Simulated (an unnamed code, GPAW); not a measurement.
**Photoemission of H-terminated Si(111) with 2 oxygen atoms in back bonds of a 2×2 cell**

Aim: core-level components, unfolded bands and work function of H-terminated Si(111) with 2 oxygen atoms in back bonds of a 2×2 cell.

Method: DFT, PBE, plane-wave PAW, default files, scalar-relativistic, in the first sound run; inputs show where later runs differ, in the unnamed code and GPAW 26.7.0.

## 1. The structure

The cell holds 34 atoms: 8 H, 24 Si and 2 O. Cell: a = 7.679 Å, b = 7.679 Å, c = 24.484 Å, α = 90.0°, β = 90.0°, γ = 60.0°. It derives from Si. How the cell was made: terminated face; group: H; share of top atoms: 1; rest: H; oxygen in back bonds: 2; lower face: H. Regions: ad, 6 atoms (4 H and 2 O); L1, 4 atoms (4 Si); L2, 4 atoms (4 Si); L3, 4 atoms (4 Si); mid, 4 atoms (4 Si); rest, 12 atoms (8 Si and 4 H). Vacuum lies along c.

## 2. Relaxing the atoms

The cut or typed positions aren't at rest, and spectra shift with geometry, so the relaxation comes first. 12 atoms are held to stand for the bulk. A dipole correction cancels the field between unlike faces.

Input file input.yaml:

```yaml
crystal:
  lattice:
    - [7.6791796437, 0.0, 0.0]
    - [3.8395898218, 6.6503646517, 0.0]
    - [0.0, 0.0, 24.4837769138]
  atoms:
    - { symbol: H, position: [0.0, 0.0, 0.714096398] }
    - { symbol: H, position: [0.5, 0.0, 0.714096398] }
    - { symbol: H, position: [0.0, 0.5, 0.714096398] }
    - { symbol: H, position: [0.5, 0.5, 0.714096398] }
    - { symbol: Si, position: [0.0, 0.0, 0.658140979] }
    - { symbol: Si, position: [0.5, 0.0, 0.658140979] }
    - { symbol: Si, position: [0.0, 0.5, 0.658140979] }
    - { symbol: Si, position: [0.5, 0.5, 0.658140979] }
    - { symbol: O, position: [0.897870705, 0.20425859, 0.652346265] }
    - { symbol: O, position: [0.897870705, 0.897870705, 0.652346265] }
    - { symbol: Si, position: [0.833333333, 0.333333333, 0.601623842] }
    - { symbol: Si, position: [0.333333333, 0.333333333, 0.601623842] }
    - { symbol: Si, position: [0.833333333, 0.833333333, 0.601623842] }
    - { symbol: Si, position: [0.333333333, 0.833333333, 0.601623842] }
    - { symbol: Si, position: [0.833333333, 0.333333333, 0.505590498] }
    - { symbol: Si, position: [0.333333333, 0.333333333, 0.505590498] }
    - { symbol: Si, position: [0.833333333, 0.833333333, 0.505590498] }
    - { symbol: Si, position: [0.333333333, 0.833333333, 0.505590498] }
    - { symbol: Si, position: [0.166666667, 0.166666667, 0.473579383] }
    - { symbol: Si, position: [0.666666667, 0.166666667, 0.473579383] }
    - { symbol: Si, position: [0.166666667, 0.666666667, 0.473579383] }
    - { symbol: Si, position: [0.666666667, 0.666666667, 0.473579383] }
    - { symbol: Si, position: [0.166666667, 0.166666667, 0.377546039] }
    - { symbol: Si, position: [0.666666667, 0.166666667, 0.377546039] }
    - { symbol: Si, position: [0.166666667, 0.666666667, 0.377546039] }
    - { symbol: Si, position: [0.666666667, 0.666666667, 0.377546039] }
    - { symbol: Si, position: [0.0, 0.0, 0.345534924] }
    - { symbol: Si, position: [0.5, 0.0, 0.345534924] }
    - { symbol: Si, position: [0.0, 0.5, 0.345534924] }
    - { symbol: Si, position: [0.5, 0.5, 0.345534924] }
    - { symbol: H, position: [0.0, 0.0, 0.285903602] }
    - { symbol: H, position: [0.5, 0.0, 0.285903602] }
    - { symbol: H, position: [0.0, 0.5, 0.285903602] }
    - { symbol: H, position: [0.5, 0.5, 0.285903602] }
kpoints:
  mp_grid: { grid: [3, 3, 1] }
scf:
  occupations: { method: fermi_dirac, width: 0.02 }
  n_extra_bands: 24
hamiltonian:
  xc: pbe
  pseudopotentials: { kind: paw }
output:
  forces: true
  write_potential: true
  volumetric_format: []
efield:
  axis: 3
  dipole_correction: true
relax:
  f_tol: 0.03
  max_steps: 70
  constraints: [{ sites: [22, 23, 24, 25, 26, 27, 28, 29, 30, 31, 32, 33] }]
```

Launch:

```
$ dft run input.yaml --threads 8 --pin off --max-ram 24576MiB --backend cpu --events-out ev --progress --plain --runs-dir out
```

Numbers of over 12 decimals in the logs are rounded to 6 here.

What it wrote:

```text
scf.n_extra_bands = 24 over 58 filled bands (N_el = 116.0): the run solves 82 bands
Engine: dft, aarch64-unknown-linux-gnu
Pseudopotentials: kind: paw
Pseudopotential: H, paw, valence charge 1, recommended cutoff 420 eV (normal), H.paw
Pseudopotential: Si, paw, valence charge 4, recommended cutoff 420 eV (normal), Si.paw
Pseudopotential: O, paw, valence charge 6, recommended cutoff 420 eV (normal), O.paw
Functional definition: PBE
  parameter kappa = 0.804
  parameter beta = 0.066725
  exchange = pbe_x(kappa = kappa, mu = beta*pi^2/3)
  correlation = pbe_c(beta = beta)
Crystal: 34 atoms, lattice volume = 1250.370 Å³
Basis set: ecut = 420 eV, 24399 PW (Γ), exchange–correlation on 108×108×360 points (8 copies of the dense FFT grid, shifted against one another)
Bands: 82, of which v1, the nominal top of the filled ones, is band 58 counted from 1 (57 counted from 0)
Symmetry: 2 space group operations
Space group: Cm (ITA 8), of the structure as read, at distance tolerance 1.1e-4 Å
k-points: 4 of 9 (time reversal used)
Non-local potential: H, projectors of the file, l = 0: 2, l = 1: 1
Non-local potential: Si, projectors of the file, l = 0: 2, l = 1: 2, l = 2: 2
Non-local potential: O, projectors of the file, l = 0: 2, l = 1: 2, l = 2: 1
PAW form: soft (Blöchl's): semilocal exchange-correlation on the pseudo side does not see the compensation charge
PAW one-centre angular grid: H, 110 points (default); XC on 64 Gauss nodes
PAW one-centre angular grid: Si, 110 points (default); XC on 64 Gauss nodes
PAW one-centre angular grid: O, 110 points (default); XC on 64 Gauss nodes
Initial density: superposition of atomic densities (neutral atoms: chi_scale 0, normalization atom), corrected by the library's trained network
Initial wavefunctions: pseudopotential atomic-orbital guess
Functional: x = pbe(κ = 0.804, μ = 0.219515), c = pbe(β = 0.066725)
SCF iter   1: F=—  HF=-16508.314463 eV  |F-HF|=—  |Δ(HF+E_count)|=         —  Δρ=3.71e-3  dr2=1.61e0  ethr=1.77e-3  p=0.075 e·Å  D=1.08e-2 V/Å  ΔV_dip=-0.26 eV  dr2_dipole=3.58e-1  V_vac-E_F(+/−)=3.46/3.73 eV  ⟨swp⟩=8.8  Hψ=1879  notcnv=0  defer=15
efield: sawtooth ramp at fractional position 0.9500 (placed from the atoms, in the widest stretch of the axis that holds none; the zero of the levels goes with the place), width 0.1000; the density the first Hamiltonian is built on has a dipole p = 0.075 e·Å; the dipole correction subtracts the counter field D = 1.08e-2 V/Å, which shifts the + side's vacuum level by -0.26 eV against the − side's; the planar-averaged density in the ramp window peaks in size at 2.3e-5 e/Å³
preconditioner: auto → Resta (q_TF=auto, 1.836 Å⁻¹)  ε∞=3.0  [insulator: Δε(μ)=0.284 eV  Ē_g=7.904 eV  σ=0.020 eV  W_gap=1.00  n_scr=134 (ndim 8)  ℏωp=11.1 eV  f_vac=0.501  D(μ)=0.02/eV (n_scr^D=0)  ε∞_Penn≈3.0  vacuum switching on, ρ_ref=4.5e-3 e/Å³]
SCF iter   2: F=—  HF=-16508.613839 eV  |F-HF|=—  |Δ(HF+E_count)|=   2.99e-1  Δρ=6.00e-3  dr2=1.15e1  ethr=1.39e-3  p=-0.289 e·Å  D=-4.18e-2 V/Å  ΔV_dip=1.02 eV  dr2_dipole=5.14e0  V_vac-E_F(+/−)=4.18/3.16 eV  ⟨swp⟩=3.0  Hψ=483  notcnv=0  defer=64  recentre
preconditioner: auto → LDOS  [metal: Δε(μ)=0.012 eV  Ē_g=7.821 eV  σ=0.020 eV  W_gap=0.15  n_scr=134 (ndim 8)  ℏωp=11.1 eV  f_vac=0.502  D(μ)=16.15/eV (n_scr^D=64)  β→1.0]
SCF iter   3: F=—  HF=-16508.227286 eV  |F-HF|=—  |Δ(HF+E_count)|=   3.87e-1  Δρ=2.66e-3  dr2=8.74e-1  ethr=1.39e-3  p=0.048 e·Å  D=6.89e-3 V/Å  ΔV_dip=-0.17 eV  dr2_dipole=1.98e-1  V_vac-E_F(+/−)=3.50/3.67 eV  ⟨swp⟩=3.0  Hψ=417  notcnv=0  defer=21
SCF iter   4: F=—  HF=-16508.140054 eV  |F-HF|=—  |Δ(HF+E_count)|=   8.72e-2  Δρ=1.29e-3  dr2=1.58e-1  ethr=7.54e-4  p=0.000 e·Å  D=1.04e-5 V/Å  ΔV_dip=-0.00 eV  dr2_dipole=2.35e-2  V_vac-E_F(+/−)=3.52/3.52 eV  ⟨swp⟩=1.8  Hψ=388  notcnv=0  defer=57
SCF iter   5: F=—  HF=-16508.127027 eV  |F-HF|=—  |Δ(HF+E_count)|=   1.30e-2  Δρ=5.39e-4  dr2=5.97e-2  ethr=1.36e-4  p=-0.026 e·Å  D=-3.83e-3 V/Å  ΔV_dip=0.09 eV  dr2_dipole=2.27e-2  V_vac-E_F(+/−)=3.59/3.50 eV  ⟨swp⟩=3.2  Hψ=410  notcnv=0  defer=64
SCF iter   6: F=—  HF=-16508.123579 eV  |F-HF|=—  |Δ(HF+E_count)|=   3.45e-3  Δρ=1.66e-4  dr2=4.58e-3  ethr=5.14e-5  p=-0.013 e·Å  D=-1.84e-3 V/Å  ΔV_dip=0.05 eV  dr2_dipole=1.81e-3  V_vac-E_F(+/−)=3.57/3.53 eV  ⟨swp⟩=1.5  Hψ=328  notcnv=0  defer=64
SCF iter   7: F=—  HF=-16508.123154 eV  |F-HF|=—  |Δ(HF+E_count)|=   4.25e-4  Δρ=4.28e-5  dr2=1.12e-4  ethr=3.95e-6  p=-0.007 e·Å  D=-9.89e-4 V/Å  ΔV_dip=0.02 eV  dr2_dipole=2.46e-5  V_vac-E_F(+/−)=3.56/3.54 eV  ⟨swp⟩=1.5  Hψ=335  notcnv=0  defer=64
SCF iter   8: F=—  HF=-16508.123167 eV  |F-HF|=—  |Δ(HF+E_count)|=   1.28e-5  Δρ=2.01e-5  dr2=2.39e-5  ethr=9.66e-8  p=-0.005 e·Å  D=-6.76e-4 V/Å  ΔV_dip=0.02 eV  dr2_dipole=2.09e-6  V_vac-E_F(+/−)=3.56/3.55 eV  ⟨swp⟩=2.2  Hψ=466  notcnv=0  defer=64
SCF iter   9: F=-16508.123157 eV  HF=-16508.123166 eV  |F-HF|=9.30e-6  |Δ(HF+E_count)|=   3.20e-7  Δρ=9.29e-6  dr2=7.44e-6  ethr=1.94e-8  p=-0.005 e·Å  D=-7.21e-4 V/Å  ΔV_dip=0.02 eV  dr2_dipole=3.21e-6  V_vac-E_F(+/−)=3.56/3.55 eV  ⟨swp⟩=12.2  Hψ=3007  notcnv=0
SCF 1 converged in 9 iterations: F = -16508.123157 eV  dr2 = 7.44e-6
  greatest PAW one-centre occupation: 0.904 electrons in one spin orbital (limit 2), on the O atom at site 9 (counted from 0), in its partial waves of l = 0
relax step   1: F+E_penalty+E_count = -16508.12315704 eV  Δ(F+E_penalty+E_count) = +0.000e0 eV  max|allowed force component| = 1.685e1 eV/Å  Δτ_max = 0.0000 Å  (9 SCF iters, dr2 threshold 2.25e-5 eV, accepted)
Initial density: handed on by an earlier stage of this run
Initial wavefunctions: those handed on with the density
iter 1 solved again at ethr=8.22e-4 eV; its pass at ethr=3.10e-3 eV (dr2=9.54e-1 eV) is discarded
SCF iter   1: F=—  HF=-16516.353642 eV  |F-HF|=—  |Δ(HF+E_count)|=         —  Δρ=1.04e-2  dr2=1.01e0  ethr=8.22e-4  p=-0.005 e·Å  D=-7.21e-4 V/Å  ΔV_dip=0.02 eV  dr2_dipole=1.58e-2  V_vac-E_F(+/−)=3.78/3.76 eV  ⟨swp⟩=1.0  Hψ=1469  notcnv=0  defer=44
efield: sawtooth ramp at fractional position 0.9500 (handed on by an earlier solve), width 0.1000; the density the first Hamiltonian is built on has a dipole p = -0.005 e·Å; the dipole correction subtracts the counter field D = -7.21e-4 V/Å, which shifts the + side's vacuum level by +0.02 eV against the − side's; the planar-averaged density in the ramp window peaks in size at 1.3e-6 e/Å³
[...]
SCF iter   5: F=—  HF=-16520.715533 eV  |F-HF|=—  |Δ(HF+E_count)|=   2.35e-4  Δρ=7.21e-6  dr2=9.82e-7  ethr=1.19e-8  p=-0.114 e·Å  D=-1.64e-2 V/Å  ΔV_dip=0.40 eV  dr2_dipole=1.57e-9  V_vac-E_F(+/−)=4.54/4.13 eV  ⟨swp⟩=2.2  Hψ=469  notcnv=0  defer=69
SCF iter   6: F=—  HF=-16520.715533 eV  |F-HF|=—  |Δ(HF+E_count)|=   1.22e-7  Δρ=2.12e-6  dr2=1.03e-7  ethr=8.47e-10  p=-0.114 e·Å  D=-1.64e-2 V/Å  ΔV_dip=0.40 eV  dr2_dipole=5.50e-9  V_vac-E_F(+/−)=4.54/4.13 eV  ⟨swp⟩=2.0  Hψ=414  notcnv=0  defer=69
SCF iter   7: F=-16520.715533 eV  HF=-16520.715533 eV  |F-HF|=2.27e-9  |Δ(HF+E_count)|=   3.01e-8  Δρ=9.06e-7  dr2=1.24e-8  ethr=8.62e-11  p=-0.114 e·Å  D=-1.64e-2 V/Å  ΔV_dip=0.40 eV  dr2_dipole=2.81e-11  V_vac-E_F(+/−)=4.54/4.13 eV  ⟨swp⟩=9.5  Hψ=2166  notcnv=0
SCF 10 converged in 7 iterations: F = -16520.715533 eV  dr2 = 1.24e-8
relax step  10: F+E_penalty+E_count = -16520.71553276 eV  Δ(F+E_penalty+E_count) = -9.051e-4 eV  max|allowed force component| = 2.049e-2 eV/Å  Δτ_max = 0.0161 Å  (7 SCF iters, accepted)
NSCF: frozen V_eff on 4 k-points
the band table was solved once a step of the walk had ended and its energy, with any forces and stress, was formed, with the checks that follow a solve (2234 applications of the Hamiltonian). They found nothing against the state; the energy, forces and stress were not computed again (output.eigenvalues in the input reference)
WARN: The output density's exchange-correlation potential varies sharply where the density is thin. Do not read a vacuum level from v_tot or v_xc, or from such a field of the output density. On a cell that repeats whose density bears no net charge and no dipole along the vacuum's axis use v_es (v_loc + v_h of the components); under efield.dipole_correction with no amplitude use v_es + v_field, which holds any externa [...]
SCF converged after 7 iterations
Free energy (F): -16520.715533 eV
Harris-Foulkes:  -16520.715533 eV  (|F-HF|=2.27e-9)
Internal energy: -16520.715533 eV  (E = F + TS)
E sigma→0 (E₀):  -16520.715533 eV
Fermi energy:    0.113612 eV
Dipole field:    D = -0.016430 V/Å  (p = -0.113532 e·Å, saw-weighted, corrected)
Work function:   Φ+ = 4.5352 eV   Φ− = 4.1330 eV
Levels:          The Fermi level and band energies are counted from a zero that moves with the ramp; work functions are not
--- Per-component energies (eV) ---
  E_band       = -684.202000
  E_kinetic    = 1443.533880
  E_local      = -33519.016391  (includes V_loc(G=0)·N_el)
  E_nonlocal   = 733.978144
  E_hartree    = 16100.380399
  E_xc         = -1545.573288
  E_vxc        = -1404.507796  (∫ρ·V_xc dr)
  E_paw        = -12630.384849  (= ΣΔE_a)
  E_vpaw       = -139.352009  (= ΣTr[D̂ρ^β])
  E_aug_tail   = -0.004777  (compensation charges beyond the density's cutoff)
  E_efield     = 0.000933  (sawtooth field / dipole correction)
  E_vefield    = 0.413488  (∫n·V_field dr)
  E_ewald      = 12896.370417
  E_smearing   = -0.000000  (= −TS)
  E_closure    = -0.000000  (closes the sum)
  Σ components = -16520.715533   (vs F -16520.715533, Δ=0.00e0)
--- Forces (eV/Å), atoms counted from 1 ---
  atom   1  H      0.00900106    -0.00519676     0.01018295
  atom   2  H      0.00120826    -0.00279833     0.00251225
  atom   3  H     -0.00563842     0.00325535     0.00236530
  atom   4  H      0.00302755     0.00035278     0.00251225
  atom   5  Si    -0.02048779     0.01182863    -0.01960352
  atom   6  Si     0.00263966     0.01086309    -0.00369015
  atom   7  Si     0.00471789    -0.00272387     0.00142586
  atom   8  Si    -0.00808789    -0.00771756    -0.00369015
  atom   9  O      0.00679850    -0.00495035    -0.00985303
  atom  10  O      0.00768638    -0.00341250    -0.00985303
  atom  11  Si    -0.00311362    -0.00807550     0.00734562
  atom  12  Si    -0.00526904     0.00304208    -0.00557200
  atom  13  Si     0.00543678     0.00673422     0.00734562
  atom  14  Si    -0.00001374     0.00000793     0.01786907
  atom  15  Si    -0.00163842     0.00040797     0.00908044
  atom  16  Si     0.00148559    -0.00085771    -0.00020689
  atom  17  Si    -0.00117253     0.00121492     0.00908044
  atom  18  Si    -0.00035654     0.00020585    -0.00255563
  atom  19  Si     0.00054397     0.00488717    -0.00404334
  atom  20  Si     0.00497258    -0.00287092    -0.00429148
  atom  21  Si    -0.00396043    -0.00291468    -0.00404334
  atom  22  Si     0.00351546    -0.00202965    -0.00617645
  atom  23  Si    -0.06778296     0.03215750    -0.17090016
  atom  24  Si     0.02630282    -0.01518594    -0.24938808
  atom  25  Si    -0.06174069     0.04262301    -0.17090016
  atom  26  Si     0.10839645    -0.06258272     0.28167326
  atom  27  Si    -0.00128418     0.00074142     0.81079626
  atom  28  Si     0.02430274     0.05107583     0.89519393
  atom  29  Si     0.01290883    -0.00745292     0.81513721
  atom  30  Si    -0.03208160    -0.04658471     0.89519393
  atom  31  H      0.00020330    -0.00011738    -0.77858877
  atom  32  H     -0.01888676    -0.02797720    -0.77240294
  atom  33  H     -0.00641501     0.00370371    -0.77948241
  atom  34  H      0.01478559     0.03034501    -0.77240294
  max |Σ_I F_I| component: 6.99e-5 eV/Å
--- Band table (eV) ---
  k-point 0: bands = [... 54 lower, -1.0445, -0.6905, -0.5411, -0.4372, 0.6644, 0.8041, 0.8488, 1.0028, ... 20 higher]
  k-point 1: bands = [... 54 lower, -1.5858, -1.3364, -1.0841, -0.8095, 0.8784, 1.2385, 1.5042, 1.6494, ... 20 higher]
  k-point 2: bands = [... 54 lower, -1.4358, -1.2679, -1.0594, -0.7827, 0.8621, 1.1519, 1.5607, 1.7106, ... 20 higher]
  k-point 3: bands = [... 54 lower, -1.7197, -1.6631, -1.2741, -1.1904, 1.4290, 1.6569, 2.0294, 2.1655, ... 20 higher]
--- Relaxed structure (10 steps of the walk, 10 accepted, 0 SCFs on fresh bases) ---
  F+E_penalty+E_count = -16520.71553276 eV   max|allowed force component| = 2.049e-2 eV/Å
  atoms:
    - { symbol: H, position: [0.175737, -0.087869, 0.720687] }
    - { symbol: H, position: [0.478938, 0.00644336, 0.694395] }
    - { symbol: H, position: [0.00220828, 0.498896, 0.691247] }
    - { symbol: H, position: [0.478938, 0.514618, 0.694395] }
    - { symbol: Si, position: [0.079771, -0.039885, 0.665747] }
    - { symbol: Si, position: [0.486957, 0.0044367, 0.633063] }
    - { symbol: Si, position: [0.000572362, 0.499714, 0.630005] }
    - { symbol: Si, position: [0.486957, 0.508607, 0.633063] }
    - { symbol: O, position: [0.926549, 0.199937, 0.659898] }
    - { symbol: O, position: [0.926549, 0.873514, 0.659898] }
    - { symbol: Si, position: [0.819352, 0.353990, 0.606525] }
    - { symbol: Si, position: [0.331052, 0.334474, 0.599950] }
    - { symbol: Si, position: [0.819352, 0.826658, 0.606525] }
    - { symbol: Si, position: [0.328833, 0.835584, 0.599777] }
    - { symbol: Si, position: [0.834400, 0.324469, 0.508862] }
    - { symbol: Si, position: [0.331819, 0.334090, 0.504622] }
    - { symbol: Si, position: [0.834400, 0.841131, 0.508862] }
    - { symbol: Si, position: [0.331417, 0.834292, 0.504442] }
    - { symbol: Si, position: [0.163929, 0.167799, 0.473489] }
    - { symbol: Si, position: [0.664663, 0.167669, 0.472970] }
    - { symbol: Si, position: [0.163929, 0.668272, 0.473489] }
    - { symbol: Si, position: [0.671513, 0.664243, 0.476321] }
    - { symbol: Si, position: [0.166667, 0.166667, 0.377546039] }
    - { symbol: Si, position: [0.666666667, 0.1666666665, 0.377546039] }
    - { symbol: Si, position: [0.166667, 0.6666666665, 0.377546039] }
    - { symbol: Si, position: [0.666667, 0.666667, 0.377546039] }
    - { symbol: Si, position: [0.0, 0.0, 0.345535] }
    - { symbol: Si, position: [0.500000, 0.0, 0.345535] }
    - { symbol: Si, position: [2.7755575615628914e-17, 0.5, 0.345535] }
    - { symbol: Si, position: [0.5, 0.5, 0.345535] }
    - { symbol: H, position: [0.0, 0.0, 0.285903602] }
    - { symbol: H, position: [0.500000, 0.0, 0.285903602] }
    - { symbol: H, position: [2.7755575615628914e-17, 0.5, 0.285903602] }
    - { symbol: H, position: [0.5, 0.5, 0.285903602] }
```

Run time: 71 s. Hardware: 8 threads of Arm Neoverse V1, shared host; peak memory 2.2 GiB; 8.9 min of CPU time.

Relaxation path:

```csv
step,energy less that of the first step (eV),largest force component (eV/Å)
1,0.0000,16.8528
2,-7.9599,8.6846
3,-11.2457,2.9367
4,-12.0016,1.0735
5,-12.3290,0.5282
6,-12.5066,0.2813
7,-12.5692,0.1581
8,-12.5880,0.1317
9,-12.5915,0.0493
10,-12.5924,0.0205
```

Forces are held to the 2 operations that the run works with; a distortion that breaks them can't arise in this run.

The atoms that moved most (Å):

```csv
atom,dx,dy,dz,length
H1,1.012,-0.584,0.161,1.180
Si7,0.003,-0.002,-0.689,0.689
Si6,-0.083,0.030,-0.614,0.620
Si8,-0.067,0.057,-0.614,0.620
Si5,0.459,-0.265,0.186,0.562
H3,0.013,-0.007,-0.559,0.560
H4,-0.106,0.097,-0.482,0.503
H2,-0.137,0.043,-0.482,0.503
```

This step gave:

```
free energy                                                         : -16520.7155 eV
Fermi energy                                                        : 0.1136 eV
symmetry operations                                                 : 2
gap on the k-mesh                                                   : 1.102 eV
ionisation potential, upper face                                    : 5.086 eV
upper vacuum level less the lowest empty level (Kohn–Sham affinity) : 3.985 eV
ionisation potential, lower face                                    : 4.684 eV
```

The relaxation ends 370 meV an atom lower, with a largest force component of 0.020 eV/Å on the free atoms.

[end of part 1 of 4]

[Logs are printed without paths, hosts, clocks, repeated set-up lines and the standing remarks that a program may print on its own settings, such as how far it seeks lower states.]

[Hosts, paths, dates, database ids (printed as entryN), source tags and the programs' standing remarks are cut or masked in the printed files.]

[Maps of the electrostatic potential energy from the unnamed code leave out the sawtooth potential of an applied field or a dipole correction, so their vacuum need not be flat; work functions include it.]
